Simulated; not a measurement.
# SrZn₂Sb₂: input and output

Input file of the program:

```yaml
crystal:
  lattice:
    - [2.19633269, 3.81301587, 0.1496562]
    - [-2.23576539, 3.83578244, 0.14854188]
    - [0.00191055, 0.29520501, 7.79351909]
  atoms:
    - { symbol: Zn, position: [0.349634, 0.342406, 0.648978] }
    - { symbol: Zn, position: [0.698213, 0.683218, 0.370443] }
    - { symbol: Sr, position: [0.992772, 0.954639, 0.991303] }
    - { symbol: Sb, position: [0.346371, 0.324157, 0.267153] }
    - { symbol: Sb, position: [0.688201, 0.654485, 0.726757] }
kpoints:
  mp_grid: { grid: [5, 5, 3], shift: [0.0, 0.0, 0.0] }
magnetization:
  spin_polarized: false
scf:
  occupations: { method: tetrahedron }
  lower_state_search: "off"
  max_iter: 200
hamiltonian:
  pseudopotentials: { kind: paw }
  xc: r2scan
basis:
  ecutwfc: 500
  fft_grid_basis: typed
output:
  forces: true
  stress: true
  eigenvalues: true
  populations: true
  elf: true
  write_potential: true
  volumetric_format: npy
  dos:
    e_range: [-12, 8]
    de: 0.05
    projected: { site_lists: { Sb: [Sb], Sr: [Sr], Zn: [Zn] } }
checkpoint:
  read: saved_state
```

The run starts from an earlier solution of this cell. 

Parts of the output:

```
SCF iter   1: F=—  Δρ=8.16e-4  dr2=3.28e-4  dr2_τ=9.16e-5
SCF iter   2: F=—  Δρ=4.34e-4  dr2=1.07e-4  dr2_τ=9.64e-6
SCF iter   3: F=—  Δρ=1.19e-4  dr2=1.48e-5  dr2_τ=3.14e-7
SCF iter   4: F=—  Δρ=5.06e-5  dr2=1.64e-6  dr2_τ=9.19e-8
SCF iter   5: F=—  Δρ=1.65e-5  dr2=2.84e-7  dr2_τ=1.33e-8
SCF iter   6: F=-23207.3990 eV  Δρ=4.11e-6  dr2=2.73e-8  dr2_τ=5.23e-10
Free energy (F): -23207.3990 eV
Harris-Foulkes:  -23207.3990 eV  (|F-HF|=8.80e-10)
Internal energy: -23207.3990 eV  (E = F + TS)
E sigma→0 (E₀):  -23207.3990 eV
Fermi energy:    9.0597 eV
--- Per-component energies (eV) ---
  E_band       = -424.1624
  E_kinetic    = 923.5450
  E_local      = -8002.8726  (includes V_loc(G=0)·N_el)
  E_nonlocal   = 2162.3269
  E_hartree    = 3417.0321
  E_xc         = -667.6877
  E_vxc        = -492.3757  (∫ρ·V_xc dr)
  E_paw        = -15620.3512  (= ΣΔE_a)
  E_vpaw       = -1877.9815  (= ΣTr[D̂ρ^β])
  E_aug_tail   = -0.0001  (compensation charges beyond the density's cutoff)
  E_vtau       = 29.1268  (kinetic-family band-sum trace: ∫τ·v_τ [+ j·A + Jᵃ·Aᵃ] dr)
  E_ewald      = -5419.8921
  E_core_change = 0.5008  (= ΣΔE_core)
  E_smearing   =  0.0000  (= −TS)
--- Forces (eV/Å), atoms counted from 1 ---
  atom   1  Zn     0.3916    -0.0559    -0.5337
  atom   2  Zn     0.0296    -0.7256    -0.0028
  atom   3  Sr    -0.0915     0.4706     0.2965
  atom   4  Sb     0.0168     0.3533     0.2516
  atom   5  Sb    -0.3466    -0.0424    -0.0117
--- Stress (GPa, compression-positive) ---
        4.4552       0.6738      -0.1578
        0.6738       2.7506      -1.5529
       -0.1578      -1.5529       0.9297
  P = ⅓ Tr σ = 2.7118 GPa (27.118 kbar)
--- Löwdin populations: 5 sites ---
  site symbol       q [e]
     0     Zn     10.8442
     1     Zn     10.8474
     2     Sr      8.4330
     3     Sb     16.5805
     4     Sb     16.5682
  spilling = 0.0114 (of n_electrons = 64.0000)
```

Origin: a known structure type with other elements, at an estimated volume, so it need not be a known compound. Caveats: empty levels are not fully converged; forces and stress under tetrahedra may miss the slope of the energy.

Timing: the run behind this (5 atoms in its input) took 22 s of wall time on one thread (processor not recorded). The program was a development build.
